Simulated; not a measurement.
# Rb2O: the cost of one run

The runs shown are made with an electronic-structure code. PAW datasets, plane waves. No spin polarisation and no zero-point or thermal motion.

**1. The structure to begin with**

The unstrained cell was relaxed with r2SCAN; in each strained cell the atoms were relaxed again with r2SCAN. Names of k-points are those of the unstrained zone, where strain can split equivalent points. First state: no strain.

The symmetry is Fm-3m (No. 225, cubic); a = 6.748 Å in the conventional setting, 25.61 Å³ an atom. Around Rb lie 4 O at 2.92 Å; around O lie 8 Rb at 2.92 Å.

Coordinates:

```
CELL_PARAMETERS angstrom
4.77082 0.00000 -0.08076
0.00000 4.77204 0.00000
-4.65652 0.00000 6.82810
ATOMIC_POSITIONS crystal
Rb 0.75000 0.00000 0.25000
Rb 0.25000 0.00000 0.75000
Rb 0.75000 0.50000 0.75000
Rb 0.25000 0.50000 0.25000
O 0.50000 0.50000 0.00000
O 0.50000 0.00000 0.50000
```

**2. No strain: PBE**

input.yaml reads:

```yaml
crystal:
  lattice:
    - [4.7708157627, 0.0, -0.080757943]
    - [0.0, 4.7720419728, 0.0]
    - [-4.6565189279, 0.0, 6.8281005056]
  atoms:
    - { symbol: Rb, position: [0.7499984298, 0.9999977708, 0.2500004247] }
    - { symbol: Rb, position: [0.2500015702, 2.2292e-06, 0.7499995753] }
    - { symbol: Rb, position: [0.7499984298, 0.5000022292, 0.7500004247] }
    - { symbol: Rb, position: [0.2500015702, 0.4999977708, 0.2499995753] }
    - { symbol: O, position: [0.5, 0.5, 0.0] }
    - { symbol: O, position: [0.5, 0.0, 0.5] }
kpoints:
  mp_grid: { grid: [6, 6, 6] }
  band_path:
    path:
      - [0.0, 0.0, 0.0]
      - [0.4999998029, 0.4999998029, -0.4999912899]
      - [0.6249855368, 0.3749856338, -0.374974702]
      - [0.749957054, -4.26552e-05, -0.7499442852]
      - [0.4999713694, -2.84368e-05, 3.75309e-05]
      - [0.7499712708, 0.2499714647, -0.7499585018]
    npoints: 1
hamiltonian:
  xc: pbe
scf:
  occupations: { method: fermi_dirac, width: 0.02 }
  n_extra_bands: 5
output:
  forces: true
  stress: true
  eigenvalues: true
  write_density: true
  write_potential: true
  elf: true
  volumetric_format: npy
```

On the command line:

```
> dft run input.yaml --threads 4 --pin off --max-ram 4608MiB --backend cpu --events-out ev --progress --plain --runs-dir out
```

Q: Estimate wall time and peak memory on 4 threads of Arm Neoverse V1, shared host.

About 6.9 s, with a peak of 0.58 GiB.
